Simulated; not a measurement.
Kick test of a cell of CdO

It was reached by relaxing an invented guess, and it needn't be the stable form of this composition.

These are results of DFT PBE, scalar-relativistic, plane waves, PAW, not measurements. Cutoff 420 eV; k points 12×12×10 on the computed 4-atom cell (Γ-centred); Gaussian smearing, width 0.10 eV; no spin polarisation.

The cell below (4 atoms, space group P6_3/mmc (No. 194)) is relaxed within its symmetry.

```cif
data_structure
_symmetry_space_group_name_H-M 'P 1'
_symmetry_Int_Tables_number 1
_cell_length_a 3.9020
_cell_length_b 3.9020
_cell_length_c 4.8267
_cell_angle_alpha 90.000
_cell_angle_beta 90.000
_cell_angle_gamma 120.000
_cell_volume 63.64
loop_
_atom_site_label
_atom_site_type_symbol
_atom_site_fract_x
_atom_site_fract_y
_atom_site_fract_z
_atom_site_occupancy
Cd1 Cd 0.33333 0.66667 0.25000 1
Cd2 Cd 0.66667 0.33333 0.75000 1
O1 O 0.66667 0.33333 0.25000 1
O2 O 0.33333 0.66667 0.75000 1
```

For the test a repeat of it with 8 atoms (edges 3.90, 4.83, 6.76 Å) was strained at random (σ = 1.5 % a component), the atoms were moved at random (σ = 0.05 Å), and all was relaxed again on a coarse 6×4×4 mesh (in the run’s order of axes) with 0.20 eV smearing, with no symmetry imposed.

**Question.** Is the structure stable against such a distortion?

**Answer.** It returns, within 1 meV/atom of the unmoved cell on that mesh and with the same symmetry when read at 0.1 Å (Pnma at 0.01 Å, so small strains and shifts remain). No instability shows in this cell; modes of other wave vectors, which need another repeat, aren't tested.

Wall times, where recorded: PBE single point (8 atoms), 5.6 s; PBE cell relaxation (2 runs, 4 to 8 atoms), 28 s to 1.8 min each. They ran on one thread of Intel Xeon 6975P-C (Granite Rapids). Launch command: `dft run input.yaml --threads 1 --pin off --max-ram 2560MiB --backend cpu --events-out ev --progress --plain --runs-dir out`. Each time covers all that its run computed. The hosts were shared, and the program was a development build.
